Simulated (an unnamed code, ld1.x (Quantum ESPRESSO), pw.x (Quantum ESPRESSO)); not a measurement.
Equation-of-state test of one TM potential (molybdenum)

- Element: molybdenum
- Generator: ld1.x (Quantum ESPRESSO) 7.5
- Type: norm-conserving Troullier–Martins (Kleinman–Bylander form)
- Functional: LDA (PW92)
- Relativity: scalar-relativistic
- Frozen core: [Kr]
- Valence charge: 6
- Reference configuration: 4d5 5s1 5p0
- Partial waves: 5s (bound): rc 3.00 bohr; 5p (bound, empty): rc 4.05 bohr; 4d (bound): rc 2.35 bohr
- Local potential: all-electron potential smoothed inside 2.00 bohr (lloc = -2)
- Core correction: a·sin(br)/r model core, default radius (core density twice the valence density)

Atomic tests: cutoffs needed: 35 Ry and 40 Ry (the cutoffs (Ry, on a coarse ladder) from which the occupation-weighted sum of valence levels, in a spherical-Bessel basis at the reference potential, stays within 10 and 1 mRy of its value at 400 Ry); ghost test: no extra level below or beside the all-electron valence levels (s, p, d, f tested) (spherical-Bessel basis up to 400 Ry, 20 bohr box); configuration tests: 2 of 9 tests not solved or not reliable.

Crystal test: diamond Mo in pw.x 7.5, no spin, 8³ k-points, Fermi–Dirac smearing 0.01 Ry, cutoffs 50/200 Ry. The reference is all-electron LAPW (unnamed code) with the same functional, mesh and smearing; V0 and B0 come from Birch–Murnaghan fits to the pressures at five volumes. Errors are pseudo minus all-electron; Δ is the rms difference of the E(V) curves that follow from these fits, minima aligned, over ±6 % about the mean V0. Mesh and smearing are coarse, so the numbers serve the comparison and aren't converged zero-temperature values; the lattice is a test structure that the element need not adopt.

All-electron: a0 = 5.574 Å (V0 = 21.64 Å³/atom), B0 = 122.9 GPa.

Problem. How far does the potential miss the all-electron equation of state?

Solution. mean pressure error (GPa): -6.99. The pressure does not cross zero within the volumes sampled, so no fit is given. The largest radius (4.05 bohr) exceeds half the bond length (2.28 bohr), so the spheres overlap, which is one possible source of error among others. This is a poor potential for the solid. Atomic configuration tests: 2 of 9 tests not solved or not reliable. The logarithmic derivative shows an extra or strongly shifted pseudo pole above the reference energy (s near 0.14 Ry, p near 1.52 Ry).

| V (Å³/atom) | P all-electron (GPa) | P pseudo (GPa) |
| --- | --- | --- |
| 20.611 | 6.66 | -2.15 |
| 21.154 | 2.96 | -4.80 |
| 21.696 | -0.29 | -7.16 |
| 22.238 | -3.14 | -9.25 |
| 22.781 | -5.66 | -11.09 |

Problem. At the middle volume, how do free energy and pressure move when the wave cutoff is lowered (ecutrho kept at four times it)?

Solution.

| cutoff (Ry) | shift of F (meV/atom) | shift of P (GPa) |
| --- | --- | --- |
| 22 | +1808.4 | -51.89 |
| 30 | +152.4 | -8.43 |
| 40 | +1.3 | -0.03 |

The run at the middle volume (29 k-points, 9 iterations) took about 12 s on one core of a shared host (Neoverse-V1, 64 threads, 503 GiB, load 12).
